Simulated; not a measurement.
What DFT gives for RbBr

```
CELL_PARAMETERS angstrom
3.84606 0.00000 0.00000
0.00000 3.84606 0.00000
0.00000 0.00000 3.84606
ATOMIC_POSITIONS crystal
Rb 0.00000 0.00000 0.00000
Br 0.50000 0.50000 0.50000
```

Method: LDA, spin-orbit coupling; PAW, plane waves to 420 eV, 7×7×7 Γ-centred mesh, cold occupations (width 0.0103 eV), atoms fixed.

The state carries no moments; the state need not be the lowest.

Problem. What is the formation energy?

Solution. -1.74 eV an atom against the elements' usual phases (free molecules for gases, crystals otherwise, with no correction for O₂ or N₂), so it is bound against them; other compounds may still compete. Relaxing would lower it.

Problem. What does the stress say?

Solution. The pressure is 2.7 GPa (compression positive), so with the atoms held at these fractions the cell would first expand.

Problem. Is there a gap, and of what kind?

Solution. The gap is 4.50 eV, direct at the points sampled.

Problem. Which element gives electrons and which takes them?

Solution. Bader charges in e: Rb +0.77, Br -0.77. In the mean Rb gives up most and Br takes most.

Origin: a known structure type with other elements, at an estimated volume, so it need not be a known compound.

Run time: the run behind this (2 atoms in its input) took 14 s of wall time on 2 threads (processor not recorded). The program was a development build.
